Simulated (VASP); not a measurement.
# CdO: relaxation of cell and atoms with PBE

CdO:

```
CELL_PARAMETERS angstrom
2.67416 0.00000 0.00000
0.00000 2.67416 0.00000
0.00000 0.00000 2.67416
ATOMIC_POSITIONS crystal
Cd 0.00000 0.00000 0.00000
O 0.50000 0.50000 0.50000
```

The cell was built by a generator and needn't be a form met in nature.

| Item | Value |
| --- | --- |
| Program | VASP 6.6.1 |
| Task | relaxation of cell and atoms |
| Functional | PBE |
| Potentials or basis | VASP PAW PBE potentials, release 64 (Cd, O) |
| Cutoff | 520 eV |
| k mesh | 4 × 4 × 4 |
| Occupations | gaussian, width 0.1 eV |
| Spin | no spin polarisation |
| Target pressure | 45 GPa |
| Further INCAR settings | ALGO = Normal; EDIFF = 1e-07; IBRION = 2; EDIFFG = -0.002; NSW = 80; ISIF = 3 |
| Target pressure | 45 GPa |

The relaxed volume is 10.33 Å³/atom and the relaxed cell is a = 2.744 Å, b = 2.744 Å, c = 2.744 Å, α = 90.00°, β = 90.00°, γ = 90.00°. The space group after relaxing (to 0.05 Å) is Pm-3m (No. 221), the energy change on relaxing (the enthalpy is what falls) is -284.6 meV/atom and the ionic steps are 18. The pressure after relaxing is 45.0 GPa and the band gap on the k mesh is none (metal or under the smearing width).

Step by step:
```
step  energy change (eV)  largest force (eV/Å)  pressure (GPa)  volume (Å³)
   1              0.0000                0.0000           75.00        19.12
   2             -1.0854                0.0000            3.66        24.52
   3             -0.5977                0.0000           43.39        20.77
   4             -0.5721                0.0000           44.84        20.68
   5             -0.5631                0.0000           45.36        20.65
   6             -0.5633                0.0000           45.34        20.65
   7             -0.5640                0.0000           45.30        20.65
   8             -0.5640                0.0000           45.30        20.65
   9             -0.5640                0.0000           45.30        20.65
  10             -0.5640                0.0000           45.30        20.65
  11             -0.5641                0.0000           45.30        20.65
  12             -0.5642                0.0000           45.30        20.65
  13             -0.5645                0.0000           45.27        20.65
  14             -0.5650                0.0000           45.25        20.65
  15             -0.5660                0.0000           45.19        20.66
  16             -0.5679                0.0000           45.07        20.66
  17             -0.5719                0.0000           44.85        20.68
  18             -0.5692                0.0000           45.01        20.67
```

Final structure:
```
Cd O
1.0
     2.74429    0.00000    0.00000
     0.00000    2.74429    0.00000
     0.00000    0.00000    2.74429
Cd O
1 1
Cartesian
  0.0000 0.0000 0.0000
  1.3721 1.3721 1.3721
```

Levels at points of the mesh, in eV from the Fermi level:
```tsv
k point	band 6	band 7	band 8	band 9	band 10	band 11	band 12	band 13
(0.00, 0.00, 0.00)	-6.75	-1.63	-1.63	-1.63	-0.92	15.27	15.27	18.37
(0.50, 0.00, 0.00)	-6.67	-4.66	-0.07	-0.07	5.04	6.92	14.90	16.24
(0.50, 0.50, 0.00)	-6.16	-5.03	-5.03	-0.73	4.11	10.14	10.14	16.10
(0.50, 0.50, 0.50)	-6.12	-0.87	-0.87	-0.87	5.91	5.91	5.91	11.93
```

Run time: 23 s on 1 thread of AMD EPYC 7R13 Processor (Zen 3), on a shared host, peak memory 0.1 GiB.

Caveat: the k mesh is coarse (spacing up to 0.59 Å⁻¹), so the values aren't converged; the cell is relaxed towards a set pressure, so the enthalpy falls and the energy may rise.
